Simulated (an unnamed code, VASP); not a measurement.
One calculation of Bi2Se3, two programs

File INCAR:

```
ALGO = Fast
DIPOL = 0.5 0.5 0.500
EDIFF = 1E-7
ENCUT = 520
GGA = PE
IDIPOL = 3
ISIF = 2
ISMEAR = 0
IVDW = 12
LASPH = True
LCHARG = False
LDIPOL = True
LREAL = False
LWAVE = False
NBANDS = 32
NELM = 100
PREC = Accurate
SIGMA = 0.02
```

KPOINTS

```
k-points
0
Gamma
  9 9 1
```

File POSCAR:

```
Bi2Se3
1.0
    4.1243401375      0.0000000000      0.0000000000
   -2.0621700688      3.5717833329      0.0000000000
    0.0000000000      0.0000000000     39.9783334071
Se Bi
3 2
Direct
    0.0000000000      0.0000000000      0.4120030193
    0.6666666667      0.3333333333      0.5000000000
    0.3333333333      0.6666666667      0.5879969807
    0.3333333333      0.6666666667      0.4515270371
    0.0000000000      0.0000000000      0.5484729629
```

Input for the unnamed code:

```yaml
crystal:
  lattice:
    - [4.1243401375, 0.0, 0.0]
    - [-2.0621700688, 3.5717833329, 0.0]
    - [0.0, 0.0, 39.9783334071]
  atoms:
    - { symbol: Se, position: [0.0, 0.0, 0.4120030193] }
    - { symbol: Bi, position: [0.3333333333, 0.6666666667, 0.4515270371] }
    - { symbol: Se, position: [0.6666666667, 0.3333333333, 0.5] }
    - { symbol: Bi, position: [0.0, 0.0, 0.5484729629] }
    - { symbol: Se, position: [0.3333333333, 0.6666666667, 0.5879969807] }
  periodic: [true, true, false]
basis:
  ecutwfc: 420
kpoints:
  mp_grid: { grid: [9, 9, 1] }
  band_path:
    path:
      - [0, 0, 0]
      - [0.5, 0, 0]
      - [0.3333333333333, 0.3333333333333, 0]
      - [0, 0, 0]
    npoints: 16
hamiltonian:
  xc: pbe
  dispersion: d3bj
scf:
  occupations: { method: gaussian, width: 0.02 }
output:
  forces: true
  stress: true
  eigenvalues: true
  populations: true
  dos: { projected: true, de: 0.02, nscf_kmesh: { grid: [18, 18, 1] } }
  bader: true
  write_density: true
  write_potential: true
  elf: true
  volumetric_format: npy
```

Alike in both runs: task single point; functional PBE; dispersion D3(BJ); k mesh 9 × 9 × 1; occupations gaussian, width 0.02 eV; no spin polarisation.

|  | VASP | unnamed code |
| --- | --- | --- |
| version | VASP 6.6.1 | unnamed code |
| potentials or method | VASP PAW PBE potentials, release 64 (Se, Bi_d) | scalar-relativistic, plane waves, PAW |
| plane-wave cutoff (eV) | 520 | 420 |
| valence electrons in the cell | 48 | 78 |

```csv
,VASP,unnamed code,unnamed code less VASP
gap on the k mesh at the Fermi level (eV),0.95,0.95,+0.003
least direct gap on the mesh (eV),1.30,1.30,-0.002
rms of the force components (eV/Å),0.005,0.000,-0.0048
dispersion energy (meV/atom),-318.8,-318.8,+0.02
```

The two sets of potentials don't hold the same shells in valence. The unnamed code warned: «xc_potential_rough_in_thin_density».

Caveats: spin-orbit coupling is left out, which as a rule narrows the gap of such compounds by several tenths of an eV. As with any semilocal functional, this PBE gap is likely too small.
